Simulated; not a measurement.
## Levels of theory for Al2InN3 (ordering on zincblende)

All numbers come from an electronic-structure code. No magnetic order and no zero-point or thermal motion; the cell was built from a prototype and may be hypothetical.

The cell is Al2InN3, ordered on the zincblende lattice (I-4m2) with 6 atoms a cell; cell and atoms were relaxed with r2SCAN. It is tetragonal, I-4m2 (No. 119); a = 3.227 Å, c = 13.785 Å in the conventional setting, 11.96 Å³ an atom. Al is surrounded by 4 N at 1.91–1.92 Å; N is surrounded by 4 Al at 1.92 Å; N is surrounded by 2 Al at 1.91 Å and 2 In at 2.13 Å; In is surrounded by 4 N at 2.13 Å.

```yaml
crystal:
  lattice:
    - [-1.61356, 1.61356, 6.89244]
    - [1.61356, -1.61356, 6.89244]
    - [1.61356, 1.61356, -6.89244]
  atoms:
    - { symbol: Al, position: [0.82521, 0.82521, 0.00000] }
    - { symbol: N, position: [0.25000, 0.75000, 0.50000] }
    - { symbol: Al, position: [0.17479, 0.17479, 0.00000] }
    - { symbol: N, position: [0.60125, 0.10125, 0.50000] }
    - { symbol: In, position: [0.50000, 0.50000, 0.00000] }
    - { symbol: N, position: [0.89875, 0.39875, 0.50000] }
```

Relaxed lattice by functional, symmetry kept:

| functional | k mesh | a (Å) | c (Å) | volume (Å³/atom) |
| --- | --- | --- | --- | --- |
| PBE | 10×10×10 | 3.256 | 13.875 | 12.26 |
| r2SCAN | 10×10×10 | 3.227 | 13.785 | 11.96 |

Gaps on the r2SCAN cell, each the least over its mesh and the special points:
```csv
level,k mesh,gap (eV),kind,edges,least direct gap (eV),rough cost
PBE,12×12×12,1.76,direct,Γ,1.76,90 core-seconds
PBE+SOC,12×12×12,1.76,direct,Γ,1.76,6 core-minutes
r2SCAN,12×12×12,2.19,direct,Γ,2.19,2.1 core-minutes
```
PBE: smearing of 0.02 eV; the others have fixed occupations.
Wave cutoffs: 420 eV, 500 eV (r2SCAN).
Costs come from shared machines and give only the order; PBE's includes the band path. The runs had 4 threads of Intel(R) Xeon(R) Processor @ 2.50GHz (Skylake/Cascade Lake) (shared host).

r2SCAN gives a direct gap of 2.19 eV at Γ. Spin-orbit coupling changes the PBE gap by -0.01 eV, to 1.76 eV.

Spin-orbit coupling moves the least or the direct gap by up to 0.01 eV, so it can be left out where a tenth of an eV counts. Among these functionals the gap stays direct.

Only the levels marked +SOC include spin-orbit coupling.
